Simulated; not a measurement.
This Pd2PtSe6 structure is the end of a relaxation. The cell was found from a structure generator's guess, not taken from experiment.

Level of theory: DFT PBE, scalar-relativistic, plane waves, PAW. Cutoff 420 eV, Γ-centred mesh, Gaussian smearing, no spin polarisation.

```
Pd Pt Se
1.0
     3.79656    0.00000    0.00000
    -1.89828    3.28791    0.00000
     0.00000    0.00000   15.18707
Pd Pt Se
2 1 6
Direct
  0.00000 0.00000 0.33692
  0.00000 0.00000 0.66308
  0.00000 0.00000 0.00000
  0.33333 0.66667 0.08488
  0.33333 0.66667 0.42201
  0.33333 0.66667 0.74759
  0.66667 0.33333 0.25241
  0.66667 0.33333 0.57799
  0.66667 0.33333 0.91512
```

The zero of energy is the elements' standard structures at the same level; no fitted shifts are applied.

Q: Find its symmetry and describe it.

A: P-3m1 (No. 164). Conventional cell: a = 3.797 Å, c = 15.187 Å. Pd has 6 Se at 2.54 Å; Pt has 6 Se at 2.54 Å; Se on its first site is surrounded by 3 Pt at 2.54 Å; around Se on its second site lie 3 Pd at 2.54 Å; 1 more site not described.

Q: How far does it lie from the elements in energy?

A: −0.31 eV/atom. A negative formation energy is needed for stability but isn't enough: competing phases decide.

Q: Is it a metal?

A: Yes, bands cross the Fermi level on the 12×12×4 mesh.

The last run used a 12×12×4 mesh (in the run's order of axes) for its 9-atom cell and Gaussian smearing of 0.10 eV. No dispersion correction is applied, so the spacing and binding between layers, chains or molecules are poorly described. Spin–orbit coupling, which can matter for Pt, is left out. The reference form of Se is held partly by dispersion forces, which this level lacks. A structure relaxed within its symmetry needn't be a true minimum.

Wall-clock times with 9 atoms in the input, where recorded: PBE single point (3 runs), 7.1 to 32 s each; PBE cell relaxation (2 runs), 55 s to 9.2 min each. They ran on one thread of Intel Xeon at 2.7 GHz. Launch command: `dft run input.yaml --threads 1 --pin off --max-ram 2560MiB --backend cpu --events-out ev --progress --plain --runs-dir out`. This isn't a like-for-like benchmark. The hosts were shared, and the program was a development build.
